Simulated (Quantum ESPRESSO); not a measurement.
# PtS (P-6m2) in Quantum ESPRESSO: reference runs

Reference runs on PtS: the cell as given and a disturbed copy.

All numbers are computed with Quantum ESPRESSO 7.5; they aren't measurements. Logs are shortened: lines on timing, memory, paths and dates and some standing lists are left out, and cuts for length are marked.

## Step 1: The crystal as given

The structure is hexagonal, space group P-6m2 (No. 187). The conventional cell has a = 3.529 Å, b = 3.529 Å, c = 3.444 Å, α = 90.00°, β = 90.00°, γ = 120.00°. Pt (site symmetry -6m2) has 6 S at 2.67 Å as nearest neighbours. S (site symmetry -6m2) is surrounded by 6 Pt at 2.67 Å.

The cell comes from a database or a generator and needn't be the stable form of this composition.

## Step 2: Single point, PBE

The input, pw.in:

```
&CONTROL
  calculation = 'scf'
  prefix = 'pwscf'
  outdir = './tmp'
  pseudo_dir = './pseudo'
  tprnfor = .true.
  tstress = .true.
  disk_io = 'nowf'
/
&SYSTEM
  ibrav = 0
  nat = 2
  ntyp = 2
  ecutwfc = 55
  ecutrho = 440
  nbnd = 18
  occupations = 'smearing'
  smearing = 'fd'
  degauss = 0.00367493
/
&ELECTRONS
  conv_thr = 4d-10
  electron_maxstep = 120
  mixing_beta = 0.5
/
ATOMIC_SPECIES
Pt   195.0840 pt_pbe_v1.4.uspp.F.UPF
S     32.0600 s_pbe_v1.4.uspp.F.UPF
CELL_PARAMETERS angstrom
   3.5287612800    0.0000000000    0.0000000000
  -1.7643806400    3.0559969200    0.0000000000
   0.0000000000    0.0000000000    3.4438961800
ATOMIC_POSITIONS crystal
Pt     0.0000000000    0.0000000000    0.0000000000
S      0.6666666667    0.3333333333    0.5000000000
K_POINTS automatic
9 9 8 0 0 0
```

Potentials or basis: SSSP 1.3 efficiency PBE.

Run with:

```console
OMP_NUM_THREADS=1 pw.x -in pw.in > pw.out
```

pw.out:

```text
This program is part of the open-source Quantum ESPRESSO suite
     for quantum simulation of materials; please cite
         "P. Giannozzi et al., J. Phys.:Condens. Matter 21 395502 (2009);
         "P. Giannozzi et al., J. Phys.:Condens. Matter 29 465901 (2017);
         "P. Giannozzi et al., J. Chem. Phys. 152 154105 (2020);
     in publications or presentations arising from this work. More details at

     Message from routine setup:
     using ibrav=0 with symmetry is DISCOURAGED, use correct ibrav instead

     G-vector sticks info
     --------------------
     sticks:   dense  smooth     PW     G-vecs:    dense   smooth      PW
     Sum        1345     673    199                39055    13807    2351

     Using Slab Decomposition

     bravais-lattice index     =            0
     lattice parameter (alat)  =       6.6684  a.u.
     unit-cell volume          =     250.6235 (a.u.)^3
     number of atoms/cell      =            2
     number of atomic types    =            2
     number of electrons       =        22.00
     number of Kohn-Sham states=           18
     kinetic-energy cutoff     =      55.0000  Ry
     charge density cutoff     =     440.0000  Ry
     scf convergence threshold =      4.0E-10
     mixing beta               =       0.5000
     number of iterations used =            8  plain     mixing
     Exchange-correlation=  SLA  PW   PBX  PBC
                           (   1   4   3   4   0   0   0)

     celldm(1)=   6.668392  celldm(2)=   0.000000  celldm(3)=   0.000000
     celldm(4)=   0.000000  celldm(5)=   0.000000  celldm(6)=   0.000000

     crystal axes: (cart. coord. in units of alat)
               a(1) = (   1.000000   0.000000   0.000000 )
               a(2) = (  -0.500000   0.866025   0.000000 )
               a(3) = (   0.000000   0.000000   0.975950 )

     reciprocal axes: (cart. coord. in units 2 pi/alat)
               b(1) = (  1.000000  0.577350 -0.000000 )
               b(2) = (  0.000000  1.154701  0.000000 )
               b(3) = (  0.000000 -0.000000  1.024642 )

     PseudoPot. # 1 for Pt read from file:
     pt_pbe_v1.4.uspp.F.UPF
     Pseudo is Ultrasoft + core correction, Zval = 16.0
     Generated by new atomic code, or converted to UPF format
     Using radial grid of  985 points,  6 beta functions with:
                l(1) =   0
                l(2) =   0
                l(3) =   1
                l(4) =   1
                l(5) =   2
                l(6) =   2
     Q(r) pseudized with  8 coefficients,  rinner =    1.300   1.300   1.300
                                                       1.300   1.300

     PseudoPot. # 2 for S  read from file:
     s_pbe_v1.4.uspp.F.UPF
     Pseudo is Ultrasoft + core correction, Zval =  6.0
     Generated by new atomic code, or converted to UPF format
     Using radial grid of  907 points,  6 beta functions with:
                l(1) =   0
                l(2) =   0
                l(3) =   1
                l(4) =   1
                l(5) =   2
                l(6) =   2
     Q(r) pseudized with  8 coefficients,  rinner =    1.300   1.300   1.300
                                                       1.300   1.300

     atomic species   valence    mass     pseudopotential
     Pt               16.00   195.08400     Pt( 1.00)
     S                 6.00    32.06000     S ( 1.00)

     12 Sym. Ops. (no inversion) found

   Cartesian axes

     site n.     atom                  positions (alat units)
         1        Pt     tau(   1) = (   0.0000000   0.0000000   0.0000000  )
         2        S      tau(   2) = (   0.5000000   0.2886751   0.4879752  )

     number of k points=    60  Fermi-Dirac smearing, width (Ry)=  0.0037
                       cart. coord. in units 2pi/alat
        k(    1) = (   0.0000000   0.0000000   0.0000000), wk =   0.0030864
        k(    2) = (   0.0000000   0.0000000   0.1280803), wk =   0.0061728
        k(    3) = (   0.0000000   0.0000000   0.2561605), wk =   0.0061728
        k(    4) = (   0.0000000   0.0000000   0.3842408), wk =   0.0061728
        k(    5) = (   0.0000000   0.0000000  -0.5123211), wk =   0.0030864
        k(    6) = (   0.0000000   0.1283001   0.0000000), wk =   0.0185185
[... 52 lines left out ...]
        k(   59) = (   0.3333333   0.5773503   0.3842408), wk =   0.0123457
        k(   60) = (   0.3333333   0.5773503  -0.5123211), wk =   0.0061728

     Dense  grid:    39055 G-vectors     FFT dimensions: (  45,  45,  45)

     Smooth grid:    13807 G-vectors     FFT dimensions: (  32,  32,  32)

     Initial potential from superposition of free atoms

     starting charge      21.5000, renormalised to      22.0000

     negative rho (up, down):  1.865E-01 0.000E+00
     Starting wfcs are   16 randomized atomic wfcs +    2 random wfcs

     Self-consistent Calculation

     iteration #  1     ecut=    55.00 Ry     beta= 0.50
     Davidson diagonalization with overlap
     ethr =  1.00E-02,  avg # of iterations =  4.9

     negative rho (up, down):  1.731E-01 0.000E+00

     total energy              =    -234.00881169 Ry
     estimated scf accuracy    <       1.58978379 Ry

     iteration #  2     ecut=    55.00 Ry     beta= 0.50
     Davidson diagonalization with overlap
     ethr =  7.23E-03,  avg # of iterations =  2.0

     negative rho (up, down):  1.763E-01 0.000E+00

     total energy              =    -234.48450538 Ry
     estimated scf accuracy    <       1.70863045 Ry

     iteration #  3     ecut=    55.00 Ry     beta= 0.50
     Davidson diagonalization with overlap
     ethr =  7.23E-03,  avg # of iterations =  1.0

     negative rho (up, down):  1.755E-01 0.000E+00

     total energy              =    -234.73084732 Ry
     estimated scf accuracy    <       0.00695682 Ry

     iteration #  4     ecut=    55.00 Ry     beta= 0.50
     Davidson diagonalization with overlap
     ethr =  3.16E-05,  avg # of iterations =  6.0

     negative rho (up, down):  1.756E-01 0.000E+00

     total energy              =    -234.73381971 Ry
     estimated scf accuracy    <       0.00151065 Ry

     iteration #  5     ecut=    55.00 Ry     beta= 0.50
     Davidson diagonalization with overlap
     ethr =  6.87E-06,  avg # of iterations =  2.1

     negative rho (up, down):  1.758E-01 0.000E+00

     total energy              =    -234.73416262 Ry
     estimated scf accuracy    <       0.00059359 Ry

     iteration #  6     ecut=    55.00 Ry     beta= 0.50
     Davidson diagonalization with overlap
     ethr =  2.70E-06,  avg # of iterations =  1.9

     negative rho (up, down):  1.758E-01 0.000E+00

     total energy              =    -234.73428331 Ry
     estimated scf accuracy    <       0.00001123 Ry

     iteration #  7     ecut=    55.00 Ry     beta= 0.50
     Davidson diagonalization with overlap
     ethr =  5.11E-08,  avg # of iterations =  3.1

     negative rho (up, down):  1.758E-01 0.000E+00

     total energy              =    -234.73428532 Ry
     estimated scf accuracy    <       0.00000203 Ry

     iteration #  8     ecut=    55.00 Ry     beta= 0.50
     Davidson diagonalization with overlap
     ethr =  9.22E-09,  avg # of iterations =  1.9

     negative rho (up, down):  1.758E-01 0.000E+00

     total energy              =    -234.73428572 Ry
     estimated scf accuracy    <          2.3E-09 Ry

     iteration #  9     ecut=    55.00 Ry     beta= 0.50
     Davidson diagonalization with overlap
     ethr =  1.06E-11,  avg # of iterations =  5.7

     negative rho (up, down):  1.758E-01 0.000E+00

     total energy              =    -234.73428574 Ry
     estimated scf accuracy    <          5.6E-09 Ry

     iteration # 10     ecut=    55.00 Ry     beta= 0.50
     Davidson diagonalization with overlap
     ethr =  1.06E-11,  avg # of iterations =  2.0

     negative rho (up, down):  1.758E-01 0.000E+00

     total energy              =    -234.73428575 Ry
     estimated scf accuracy    <          4.2E-10 Ry

     iteration # 11     ecut=    55.00 Ry     beta= 0.50
     Davidson diagonalization with overlap
     ethr =  1.91E-12,  avg # of iterations =  1.3

     negative rho (up, down):  1.758E-01 0.000E+00

     End of self-consistent calculation

          k = 0.0000 0.0000 0.0000 (  1725 PWs)   bands (ev):

   -39.9334 -39.8313 -39.8313  -2.3041   8.3331   8.3331   8.5422   9.8590
    10.3196  10.3196  12.7420  12.7609  12.7609  19.9206  20.2392  20.2392
    25.4608  26.4502

          k = 0.0000 0.0000 0.1281 (  1713 PWs)   bands (ev):

   -39.9362 -39.8310 -39.8310  -2.1720   7.9161   8.3959   8.3959   9.7210
    10.1139  10.1139  12.8422  12.8422  13.6506  20.2488  20.4067  20.4067
    25.2270  25.5033

          k = 0.0000 0.0000 0.2562 (  1713 PWs)   bands (ev):

   -39.9430 -39.8305 -39.8305  -1.8181   6.4947   8.5315   8.5315   9.7626
     9.7626  10.0697  12.8497  12.8497  15.1032  20.5768  21.0486  21.0486
    24.1740  25.4746

          k = 0.0000 0.0000 0.3842 (  1726 PWs)   bands (ev):

   -39.9499 -39.8300 -39.8300  -1.3939   5.2758   8.5978   8.5978   9.6108
     9.6108  10.6031  12.6631  12.6631  16.4273  19.3748  22.2483  22.2483
    24.9845  24.9846

          k = 0.0000 0.0000-0.5123 (  1720 PWs)   bands (ev):

   -39.9527 -39.8297 -39.8297  -1.1870   4.7895   8.5881   8.5881   9.6198
     9.6198  10.8620  12.5382  12.5382  17.7064  17.8729  23.6448  23.6448
    23.8588  23.8588

          k = 0.0000 0.1283 0.0000 (  1709 PWs)   bands (ev):

   -39.9331 -39.8335 -39.8319  -2.1853   7.9125   8.4273   8.6962   9.2346
    10.2901  11.0667  11.7943  12.5679  13.8653  19.4774  20.6742  20.6841
    24.0269  25.6049

          k = 0.0000 0.1283 0.1281 (  1713 PWs)   bands (ev):

   -39.9360 -39.8333 -39.8317  -2.0592   7.9201   8.0338   8.4647   9.3661
    10.0908  10.6770  12.1849  12.7121  14.4933  19.6166  20.7764  20.8887
    23.7782  25.5466

          k = 0.0000 0.1283 0.2562 (  1728 PWs)   bands (ev):

   -39.9428 -39.8328 -39.8311  -1.7231   6.5725   8.2308   8.5149   9.5478
     9.7930  10.3987  12.4498  12.8611  15.6639  19.9626  21.1467  21.2080
    23.5656  25.3074

          k = 0.0000 0.1283 0.3842 (  1716 PWs)   bands (ev):

   -39.9496 -39.8322 -39.8306  -1.3247   5.4238   8.4039   8.4760   9.5304
     9.7142  10.6804  12.3442  12.8100  16.7757  19.4172  21.4892  22.0981
    24.0438  24.7240

          k = 0.0000 0.1283-0.5123 (  1722 PWs)   bands (ev):

   -39.9524 -39.8320 -39.8303  -1.1328   4.9672   8.4319   8.4444   9.5359
     9.7410  10.9087  12.2108  12.7406  17.6783  18.3380  22.7605  22.8518
    22.8903  24.0715

          k = 0.0000 0.2566 0.0000 (  1716 PWs)   bands (ev):

   -39.9325 -39.8393 -39.8334  -1.8610   7.0428   8.6017   8.6862   8.9176
    10.2165  11.1395  12.0228  12.1143  14.7900  19.3677  20.7843  21.8635
    22.6250  25.9789

          k = 0.0000 0.2566 0.1281 (  1716 PWs)   bands (ev):

   -39.9353 -39.8391 -39.8332  -1.7523   7.1148   7.9747   8.6229   9.1727
    10.0821  11.1539  11.7875  12.3807  15.4615  19.1292  21.0240  21.7481
    22.6747  25.5962
[... 243 lines left out ...]
   -39.9405 -39.8470 -39.8401  -0.8076   6.3633   7.1374   7.4816   9.7681
    10.8658  10.9833  11.6010  12.7545  15.6572  18.5294  20.5463  21.8019
    22.5291  26.5797

          k = 0.2222 0.5132 0.3842 (  1729 PWs)   bands (ev):

   -39.9471 -39.8464 -39.8395  -0.6727   6.4645   6.7615   7.7253   9.9040
    10.9708  11.1511  11.8539  13.1783  14.1011  17.2236  20.0586  22.4951
    23.6156  26.7860

          k = 0.2222 0.5132-0.5123 (  1724 PWs)   bands (ev):

   -39.9499 -39.8461 -39.8392  -0.6141   6.4898   6.5027   8.0757   9.9253
    11.0305  11.2016  11.8159  13.3607  13.8247  16.4042  19.8577  22.5325
    24.5361  26.9947

          k = 0.3333 0.5774 0.0000 (  1746 PWs)   bands (ev):

   -39.9311 -39.8457 -39.8446  -0.8972   5.8302   7.5317   7.9534   9.6927
    10.1943  10.5749  10.6357  14.0127  18.3671  19.0091  20.2958  21.1919
    24.3840  25.0325

          k = 0.3333 0.5774 0.1281 (  1740 PWs)   bands (ev):

   -39.9338 -39.8454 -39.8444  -0.8533   6.0706   7.2639   7.7152   9.7670
    10.6145  10.6392  10.7683  13.6072  17.3843  19.7616  19.8345  21.3299
    22.9605  25.2815

          k = 0.3333 0.5774 0.2562 (  1731 PWs)   bands (ev):

   -39.9404 -39.8447 -39.8438  -0.7430   6.7442   6.7965   7.2143   9.8786
    10.7976  10.9844  11.6302  12.9306  15.5256  18.3068  21.2893  21.7363
    22.1063  25.9182

          k = 0.3333 0.5774 0.3842 (  1731 PWs)   bands (ev):

   -39.9470 -39.8441 -39.8432  -0.6258   6.4477   6.7733   7.6499   9.9789
    10.9473  11.0699  12.5120  12.8931  13.8014  16.6035  21.0683  21.7259
    23.9747  26.5328

          k = 0.3333 0.5774-0.5123 (  1746 PWs)   bands (ev):

   -39.9498 -39.8439 -39.8430  -0.5749   6.3231   6.6013   8.1729  10.0202
    10.9842  11.0639  12.4007  13.0234  13.8198  15.5105  20.9455  21.6047
    25.4310  26.4918

     the Fermi energy is    12.3150 ev

!    total energy              =    -234.73428575 Ry
     estimated scf accuracy    <          1.8E-11 Ry
     smearing contrib. (-TS)   =      -0.00063144 Ry
     internal energy E=F+TS    =    -234.73365430 Ry

     The total energy is F=E-TS. E is the sum of the following terms:
     one-electron contribution =     -57.25883915 Ry
     hartree contribution      =      41.72637135 Ry
     xc contribution           =     -65.16934688 Ry
     ewald contribution        =    -154.03183962 Ry

     convergence has been achieved in  11 iterations

     negative rho (up, down):  1.758E-01 0.000E+00

     Forces acting on atoms (cartesian axes, Ry/au):

     atom    1 type  1   force =     0.00000000    0.00000000    0.00000000
     atom    2 type  2   force =     0.00000000   -0.00000000    0.00000000

     Total force =     0.000000     Total SCF correction =     0.000000

     Computing stress (Cartesian axis) and pressure

     negative rho (up, down):  1.758E-01 0.000E+00
          total   stress  (Ry/bohr**3)                   (kbar)     P=     -119.45
  -0.00070534   0.00000000   0.00000000         -103.76        0.00        0.00
   0.00000000  -0.00070534   0.00000000            0.00     -103.76        0.00
   0.00000000  -0.00000000  -0.00102532            0.00       -0.00     -150.83

=------------------------------------------------------------------------------=
   JOB DONE.
=------------------------------------------------------------------------------=
```

Wall time 33 s (1 thread of Arm Neoverse V1, shared host); peak memory 0.19 GiB.

What came out:

```yaml
Free_energy: -3193.7227 eV
Pressure: -11.9 GPa
Band_gap_on_the_k_mesh: none (metal or under the smearing width)
```

## Step 3: Single point, PBE (atoms moved at random, drawn with an rms of 0.05 Å)

pw.in, as its differences from that of step 2:

```diff
@@ -33,4 +33,4 @@
 ATOMIC_POSITIONS crystal
-Pt     0.0000000000    0.0000000000    0.0000000000
-S      0.6666666667    0.3333333333    0.5000000000
+Pt     0.0095370000    0.0036980000   -0.0153600000
+S      0.6494730000    0.3289140000    0.5061180000
 K_POINTS automatic
```

Potentials or basis: SSSP 1.3 efficiency PBE.

Run with:

```console
OMP_NUM_THREADS=1 pw.x -in pw.in > pw.out
```

pw.out:

```text
This program is part of the open-source Quantum ESPRESSO suite
     for quantum simulation of materials; please cite
[... 6 lines left out ...]
     --------------------
     sticks:   dense  smooth     PW     G-vecs:    dense   smooth      PW
     Sum        1345     673    199                39055    13807    2351

     Using Slab Decomposition

     bravais-lattice index     =            0
     lattice parameter (alat)  =       6.6684  a.u.
     unit-cell volume          =     250.6235 (a.u.)^3
     number of atoms/cell      =            2
     number of atomic types    =            2
     number of electrons       =        22.00
     number of Kohn-Sham states=           18
     kinetic-energy cutoff     =      55.0000  Ry
     charge density cutoff     =     440.0000  Ry
     scf convergence threshold =      4.0E-10
     mixing beta               =       0.5000
     number of iterations used =            8  plain     mixing
     Exchange-correlation=  SLA  PW   PBX  PBC
                           (   1   4   3   4   0   0   0)

     celldm(1)=   6.668392  celldm(2)=   0.000000  celldm(3)=   0.000000
     celldm(4)=   0.000000  celldm(5)=   0.000000  celldm(6)=   0.000000

     crystal axes: (cart. coord. in units of alat)
               a(1) = (   1.000000   0.000000   0.000000 )
               a(2) = (  -0.500000   0.866025   0.000000 )
               a(3) = (   0.000000   0.000000   0.975950 )

     reciprocal axes: (cart. coord. in units 2 pi/alat)
               b(1) = (  1.000000  0.577350 -0.000000 )
               b(2) = (  0.000000  1.154701  0.000000 )
[... 37 lines left out ...]

     site n.     atom                  positions (alat units)
         1        Pt     tau(   1) = (   0.0076880   0.0032026  -0.0149906  )
         2        S      tau(   2) = (   0.4850160   0.2848479   0.4939461  )

     number of k points=   325  Fermi-Dirac smearing, width (Ry)=  0.0037

     Number of k-points >= 100: set verbosity='high' to print them.

     Dense  grid:    39055 G-vectors     FFT dimensions: (  45,  45,  45)

     Smooth grid:    13807 G-vectors     FFT dimensions: (  32,  32,  32)

     Initial potential from superposition of free atoms

     starting charge      21.5000, renormalised to      22.0000

     negative rho (up, down):  1.885E-01 0.000E+00
     Starting wfcs are   16 randomized atomic wfcs +    2 random wfcs

     Self-consistent Calculation

     iteration #  1     ecut=    55.00 Ry     beta= 0.50
     Davidson diagonalization with overlap
     ethr =  1.00E-02,  avg # of iterations =  4.8

     negative rho (up, down):  1.753E-01 0.000E+00
[... 67 lines left out ...]
     iteration #  9     ecut=    55.00 Ry     beta= 0.50
     Davidson diagonalization with overlap
     ethr =  2.32E-11,  avg # of iterations =  3.7

     negative rho (up, down):  1.782E-01 0.000E+00

     End of self-consistent calculation

     Number of k-points >= 100: set verbosity='high' to print the bands.

     the Fermi energy is    12.3302 ev

!    total energy              =    -234.73611496 Ry
     estimated scf accuracy    <          3.7E-10 Ry
     smearing contrib. (-TS)   =      -0.00050323 Ry
     internal energy E=F+TS    =    -234.73561172 Ry

     The total energy is F=E-TS. E is the sum of the following terms:
     one-electron contribution =     -57.39677832 Ry
     hartree contribution      =      41.78805087 Ry
     xc contribution           =     -65.17370829 Ry
     ewald contribution        =    -153.95317599 Ry

     convergence has been achieved in   9 iterations

     negative rho (up, down):  1.782E-01 0.000E+00

     Forces acting on atoms (cartesian axes, Ry/au):

     atom    1 type  1   force =     0.01317930    0.00474552   -0.00821508
     atom    2 type  2   force =    -0.01317930   -0.00474552    0.00821508

     Total force =     0.022965     Total SCF correction =     0.000015

     Computing stress (Cartesian axis) and pressure

     negative rho (up, down):  1.782E-01 0.000E+00
          total   stress  (Ry/bohr**3)                   (kbar)     P=     -116.86
  -0.00070996  -0.00010503  -0.00002371         -104.44      -15.45       -3.49
  -0.00010503  -0.00066118  -0.00001080          -15.45      -97.26       -1.59
  -0.00002371  -0.00001080  -0.00101197           -3.49       -1.59     -148.87

=------------------------------------------------------------------------------=
   JOB DONE.
=------------------------------------------------------------------------------=
```

It took 1.9 min on 1 thread of Arm Neoverse V1, shared host; peak memory 0.32 GiB.

What came out:

```yaml
Free_energy: -3193.7475 eV
Pressure: -11.7 GPa
Largest_force: 0.418 eV/Å
Band_gap_on_the_k_mesh: none (metal or under the smearing width)
```

Forces on the atoms (eV/Å):
```
Pt   0.339  0.122 -0.211
S   -0.339 -0.122  0.211
```

Levels at points of the mesh, in eV from the Fermi level:
```
            k point  band 8  band 9  band 10  band 11  band 12  band 13  band 14  band 15
 (0.00, 0.00, 0.00)   -2.51   -2.03    -1.91     0.16     0.51     0.64     7.46     7.75
(0.00, 0.00, -0.50)   -2.73   -2.70    -1.48    -0.10     0.56     5.36     5.57    10.97
```

The run has no spin-orbit coupling, so splittings on Pt are missing.
